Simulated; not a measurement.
zincblende-structured LaSb

The computed numbers are results of r²SCAN, scalar-relativistic (no spin polarisation) in a plane-wave PAW code at 500 eV, Γ-centred 6×6×6 mesh, 0.05 eV Gaussian smearing. The datasets are the program's generated set soft_2.

```xyz
2
Lattice="0.0000 3.6382 3.6382 3.6382 0.0000 3.6382 3.6382 3.6382 0.0000" Properties=species:S:1:pos:R:3 pbc="T T T"
La    0.0000    0.0000    0.0000
Sb    1.8191    1.8191    1.8191
```

This is a trial structure; measured cells of the compound in the Crystallography Open Database are in space group Fm-3m (rock salt).

The cell has space group F-43m (read at 0.01 Å). In it the stress is 0.00, 0.00, 0.00, 0.00, 0.00, 0.00 GPa and the largest force component 0.000 eV/Å. Each change below starts from this cell, without further relaxation. Stress is in GPa, positive in compression, in the order xx, yy, zz, yz, xz, xy; energies are counted from the cell above.

**Question.** One atom was moved along a Cartesian axis, and these forces appeared. Which atom, and about how far?
```tsv
atom	Fx (eV/Å)	Fy	Fz
La1	0.000	0.000	-0.533
Sb2	0.000	0.000	0.533
```

**Answer.** Atom 1 (La) is moved by 0.12 Å along z; the energy changes by 32.0 meV per cell. Moving the other atom the opposite way is the same thing.

**Question.** What stress follows from an engineering strain of 1 % in xy, atoms carried along?

**Answer.** 0.00, 0.00, 0.00, 0.00, 0.00, -0.24 GPa; the energy changes by 0.7 meV per cell.
```tsv
atom	Fx (eV/Å)	Fy	Fz
La1	0.000	0.000	0.073
Sb2	0.000	0.000	-0.073
```
The change of the stress over the strain gives a clamped-atom stiffness of about 24 GPa for this component.

**Question.** All atoms and the cell are disturbed at random:
```
CELL_PARAMETERS angstrom
-0.04166 3.59678 3.60572
3.65553 -0.08415 3.64821
3.61605 3.59980 -0.04467
ATOMIC_POSITIONS crystal
La 0.98815 0.99406 0.99704
Sb 0.26185 0.25594 0.25296
```
Give the energy change, the stress and the forces.

**Answer.** 41.9 meV per cell; stress -0.10, -0.22, -0.30, -0.04, -1.19, -0.94 GPa. The gap on the mesh goes from 1.56 eV to 1.54 eV.
| atom | Fx (eV/Å) | Fy | Fz |
| --- | --- | --- | --- |
| La1 | 0.000 | 0.414 | 0.367 |
| Sb2 | 0.000 | -0.414 | -0.367 |

Kohn–Sham gaps of semilocal functionals lie under measured ones, often by a third or more. For elements this heavy, spin–orbit coupling would shift levels and gaps; it isn't included here.

Cost: 4 timed runs behind this (r2SCAN single point; inputs of 2 atoms) needed 2.9 to 8.7 s of wall time each, on 2 threads (processor not recorded). The program was a development build.
